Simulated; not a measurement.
**GaN (F-43m): band structure, by script**

Does GaN (F-43m) have a gap, and where are its band edges? Wanted for GaN (F-43m): a band structure.

All numbers are computed with an electronic-structure code through its Python package. Level of theory: DFT LDA, plane waves, PAW.

**The experiment to reproduce.**

A printed reference work, textbook reports, for a bulk crystal of GaN at 0 K: band gap 3.299 eV (direct).

The results are compared with them further down.

### 1 The structure

Symmetry: F-43m, No. 216, cubic system. The conventional cell has a = 4.507 Å, b = 4.507 Å, c = 4.507 Å, α = 90.00°, β = 90.00°, γ = 90.00°. Ga (site symmetry -43m) has 4 N at 1.95 Å as nearest neighbours. N (site symmetry -43m) is surrounded by 4 Ga at 1.95 Å.

The script holds or builds the structure itself.

### 2 The script

File gan_bands.py:

```python
"""Band structure of GaN."""

import warnings

import dft as az
import numpy as np
import pandas as pd


def main() -> None:
    warnings.simplefilter("ignore", az.DeckWarning)

    gan = (
        az.Lattice.of([0.0, 2.253501, 2.253501], [2.253501, 0.0, 2.253501], [2.253501, 2.253501, 0.0])
        .atom("Ga", [0.0, 0.0, 0.0])
        .atom("N", [0.75, 0.75, 0.75])
    )

    # vertices of the path, as fractions of the reciprocal vectors
    path = [
        ("K", (-0.375, 0.0, 0.375)),
        ("G", (0.0, 0.0, 0.0)),
        ("L", (0.0, 0.0, 0.5)),
        ("W", (-0.5, -0.25, 0.25)),
        ("X", (-0.5, -0.5, 0.0)),
    ]
    job = (
        gan.calculation()
        .functional("lda")
        .basis(530)
        .kpoints(mesh=(8, 8, 8), shift=0.5)
        .occupations("fixed")
        .mixing("msr1", beta=0.2)
        .eigensolver("davidson")
        .scf(max_iterations=100)
        .band_structure([point for _, point in path], intervals=6)
        .scf(extra_bands=8)
        .forces()
    )
    outcome = job.run(threads=1)
    data = outcome.report

    n_atoms = len(data["lattice"]["sites"])
    print("F =", round(data["free_energy_ev"], 4), "eV for", n_atoms, "atoms")
    print("E(sigma -> 0) =", round(data["energy_sigma0_ev"], 4), "eV, TS =", round(data["entropy_ts_ev"], 5), "eV")
    print("closed by", data["closed_by"], "after", data["n_iterations"], "iterations")

    # forces, one row an atom
    table = pd.DataFrame(data["forces_ev_ang"], columns=["fx", "fy", "fz"])
    table.insert(0, "atom", [site["symbol"] for site in data["lattice"]["sites"]])
    print(table.round(4).to_string())

    bands = outcome.band_structure()
    fermi = bands.fermi_energy_ev
    print(f"zero of the bands: {fermi:.3f} eV, the Fermi level found on the SCF mesh")
    for spin, channel in enumerate(bands.channels):
        print("channel", spin, "- computed levels within 6 eV of the Fermi level")
        for i, (label, _) in enumerate(path):
            levels = channel.eigenvalues_ev[i * 6] - fermi
            print(f"  {label:3s}", " ".join(f"{e:7.3f}" for e in levels if abs(e) < 6))


if __name__ == "__main__":
    main()
```

### 3 The run

The run is started by

```sh
> python gan_bands.py
```

What it wrote:

```text
F = -4082.0759 eV for 2 atoms
E(sigma -> 0) = -4082.0759 eV, TS = 0.0 eV
closed by deck_thresholds after 6 iterations
  atom      fx      fy      fz
0   Ga  0.0003  0.0003  0.0003
1    N -0.0003 -0.0003 -0.0003
zero of the bands: 9.235 eV, the Fermi level found on the SCF mesh
channel 0 - computed levels within 6 eV of the Fermi level
  K    -5.905  -4.262  -2.152   4.931
  G     0.043   0.044   0.044   1.778
  L    -0.936  -0.936   4.577
  W    -5.737  -3.695  -3.643
  X    -2.687  -2.687   3.304
```

Wall time 1.7 s (1 thread of AMD EPYC 9R45 (Zen 5), shared host); peak memory 0.42 GiB.

Lines on the test bed's own set-up are left out of the output.

### 4 The run's own record

The report of the run holds:

```
                                                                  item        value
                                                     SCF cycles in all            6
                                                       k-points solved           60
                                                           plane waves          609
                                                                 bands           17
                                                     valence electrons           18
                                                      free energy (eV)  -4082.07586
                                                      Fermi level (eV)        9.235
lowest empty less highest filled level on the mesh, by band count (eV)        2.195
```

### 5 The bands that the run computed

The run's results hold a band table, bands.tsv.

bands.tsv at the labelled points (eV, zero at the valence-band top; the bands nearest the gap):

| point | band 6 | band 7 | band 8 | band 9 | band 10 | band 11 | band 12 | band 13 |
| --- | --- | --- | --- | --- | --- | --- | --- | --- |
| K | -11.23 | -5.95 | -4.31 | -2.20 | 4.89 | 7.71 | 10.88 | 12.65 |
| Γ | -13.27 | 0.00 | 0.00 | 0.00 | 1.73 | 10.12 | 10.12 | 10.12 |
| L | -11.87 | -7.12 | -0.98 | -0.98 | 4.53 | 8.60 | 10.20 | 10.20 |
| W | -11.10 | -5.78 | -3.74 | -3.69 | 6.12 | 8.22 | 10.15 | 10.91 |
| X | -11.39 | -6.21 | -2.73 | -2.73 | 3.26 | 6.48 | 11.50 | 13.74 |

Highest filled and lowest empty level along the path:

```
distance (1/Å)  highest filled (eV)  lowest empty (eV)
          0.00                -2.20               4.89
          0.99                -0.21               3.89
          1.88                -0.28               3.31
          2.69                -0.98               4.53
          3.34                -2.40               6.41
          3.90                -3.47               5.20
          4.37                -2.73               3.26
```

### 6 The command-line twin

Run from a file, the same calculation prints its log.

File input.yaml:

```yaml
crystal:
  lattice:
    - [0.0, 2.253501, 2.253501]
    - [2.253501, 0.0, 2.253501]
    - [2.253501, 2.253501, 0.0]
  atoms:
    - { symbol: Ga, position: [0.0, 0.0, 0.0] }
    - { symbol: "N", position: [0.75, 0.75, 0.75] }
basis:
  ecutwfc: 530.0
kpoints:
  mp_grid: { grid: [8, 8, 8], shift: [0.5, 0.5, 0.5] }
  band_path:
    path:
      - [-0.375, 0.0, 0.375]
      - [0.0, 0.0, 0.0]
      - [0.0, 0.0, 0.5]
      - [-0.5, -0.25, 0.25]
      - [-0.5, -0.5, 0.0]
    npoints: 6
hamiltonian:
  xc: lda
scf:
  max_iter: 100
  n_extra_bands: 8
  mixing: { algorithm: msr1, beta: 0.2 }
  occupations: { method: fixed }
  eigensolver: { kind: davidson }
output:
  forces: true
```

The run is started by

```sh
> dft run input.yaml --threads 1 --pin off --max-ram 3072MiB --backend cpu --events-out ev --progress --plain --runs-dir out
```

What it wrote (excerpt; [...] marks lines left out):

```text
Warning: crystal.symmetry: narrowed to the stabiliser of the k-point mesh — unitary ops 24 → 6; excluded 18 operations that carry a point of the 8×8×8 mesh (shift [0.5, 0.5, 0.5]) off the mesh (the run samples exactly the mesh kpoints.mp_grid names, as under crystal.symmetry.detect: [...]
Warning: RAYON_NUM_THREADS=1 ignored (pool sized by the plan → 1); use --threads N
scf.n_extra_bands = 8 over 9 filled bands (N_el = 18.0): the run solves 17 bands
[...]
Pseudopotentials: kind: paw
Pseudopotential: Ga, paw, valence charge 13, recommended cutoff 420 eV (normal), Ga.paw
Pseudopotential: N, paw, valence charge 5, recommended cutoff 420 eV (normal), N.paw
Functional definition: SPW92
[...]
davidson cushion auto → on  (no smearing: the cushion is to keep the highest requested band from converging to the state above it; pin scf.eigensolver.cushion to override)
Crystal: 2 atoms, lattice volume = 22.888 Å³
Basis set: ecut = 530 eV, 609 PW (Γ)
Bands: 17, of which v1, the nominal top of the filled ones, is band 9 counted from 1 (8 counted from 0)
Symmetry: 6 space group operations
k-points: 60 of 512 (time reversal used)
[...]
SCF iter   1: F=—  HF=-4082.087377 eV  |F-HF|=—  |Δ(HF+E_count)|=         —  Δρ=1.32e-2  dr2=3.82e-2  ethr=1.77e-3  ⟨swp⟩=8.4  Hψ=5263  notcnv=0
[...]
SCF iter   6: F=-4082.075862 eV  HF=-4082.075862 eV  |F-HF|=2.93e-9  |Δ(HF+E_count)|=   8.18e-8  Δρ=1.55e-5  dr2=1.91e-8  ethr=2.31e-9  ⟨swp⟩=2.6  Hψ=2344  notcnv=0
[...]
NSCF: frozen V_eff on 25 k-points
SCF converged after 6 iterations
Free energy (F): -4082.075862 eV
[...]
E sigma→0 (E₀):  -4082.075862 eV
Fermi energy:    9.235241 eV
[...]
--- Forces (eV/Å), atoms counted from 1 ---
  atom   1  Ga     0.00027941     0.00027941     0.00027941
  atom   2  N     -0.00027857    -0.00027857    -0.00027857
[...]
--- Band table (eV; the first three rows and the last of 60) ---
  k-point 0: bands = ["-6.4816", "-4.3029", "-4.3029", "-4.2932", "-3.9939", "-3.9939", "8.7624", "9.2352", "9.2352", "11.4305", "19.1776", "19.4663", "19.4663", "26.7512", "27.1451", "27.1451", "27.7615"]
[...]
```

Run time: 1.2 s. Hardware: 1 thread of AMD EPYC 9R45 (Zen 5), shared host; peak memory 0.33 GiB.

Script and command line differ by 0.000 meV in the energy.

### 7 What came out

| quantity | value |
| --- | --- |
| free energy | -4082.0759 eV (-2041.0379 eV/atom) |
| largest force | 0.000 eV/Å |
| gap on the path | 1.73 eV, direct |
| valence top / conduction bottom | at Γ / at Γ |

**Reading.** The path gives a gap of 1.73 eV, direct (valence top at Γ, conduction bottom at Γ); points off the path could narrow it. A measured gap of GaN is 3.299 eV (direct; 0 K; a printed reference work, textbook); the calculated 1.73 eV misses it by -47.4 %. Semilocal functionals underestimate gaps, which is the main cause of such a shortfall; excitons and temperature, left out, lower measured gaps and so can't explain it. The forces are small. What to keep in mind:
- With fixed filling the reported Fermi level is the top filled level among the k-points of the SCF.
- The mesh has less symmetry than the crystal, which the program warned of.
- The structure comes from a database of computed cells and needn't be a stable or known phase.
- Gaps and levels are Kohn-Sham values on a finite set of k-points, without spin-orbit coupling.
